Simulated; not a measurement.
Two free-standing sheets computed with a PAW code: MoSi2As4 (MoSi2N4-type monolayer, relaxed with r2SCAN, a = 3.601 Å); Y2CF2 (MXene monolayer, relaxed with r2SCAN, a = 3.565 Å). Levels count from the vacuum; they are Kohn-Sham or hybrid levels of free sheets, without interface dipoles, strain from stacking or quasiparticle shifts. Simulated, non-magnetic, generated structures, which need not be known phases.

```csv
level,MoSi2As4 valence top (eV),MoSi2As4 conduction bottom (eV),Y2CF2 valence top (eV),Y2CF2 conduction bottom (eV)
PBE,-4.84,-4.24,-4.15,-3.01
r2SCAN,-5.04,-4.37,-4.18,-2.76
HSE06,-5.15,-4.29,-4.49,-2.57
PBE0,-5.44,-4.01,-4.84,-2.22
```

Question: Work out the band offsets of the pair with HSE06.

Answer: Valence offset: -4.49 − (-5.15) = 0.66 eV, with Y2CF2 on top. Conduction offset: |-4.29 − (-2.57)| = 1.72 eV, with MoSi2As4 lower.

Question: Which type of alignment is that, and where do carriers collect?

Answer: Type II: holes collect in Y2CF2 and electrons in MoSi2As4, across an interlayer gap of -4.29 − (-4.49) = 0.20 eV. The levels disagree: PBE type III, r2SCAN type III, HSE06 type II, PBE0 type II.

Question: What is the lattice mismatch?

Answer: (3.565 − 3.601)/3.601 = -1.0 %, small enough for a commensurate stack with little strain.

Question: Do the edges of MoSi2As4 straddle the water redox levels at pH 0, −4.44 and −5.67 eV?

Answer: The conduction bottom, -4.29 eV, lies 0.15 eV above H⁺/H₂, and the valence top, -5.15 eV, 0.52 eV above O₂/H₂O: no.

The runs are scalar-relativistic, without spin-orbit coupling.

The meshes of the hybrids are coarse, so their gaps aren't converged to the digits shown.

For some runs the program warns that the potential is rough where the density is thin, which bears on empty states near the vacuum.

Wall time of the runs with 5 to 7 atoms in the input: PBE band structure (2 runs), 5.3 to 21 s each; r2SCAN single point (2 runs), 11 to 28 s each; PBE relaxation (2 runs), 25 to 77 s each; r2SCAN relaxation (2 runs), 39 to 92 s each; PBE0 single point (2 runs), 1.9 to 11 min each; HSE06 single point (2 runs), 2 to 11 min each. They ran on 4 threads of Arm Neoverse V2. Each time covers all that its run computed. The hosts were shared, so the times are rough. The program was a development build.
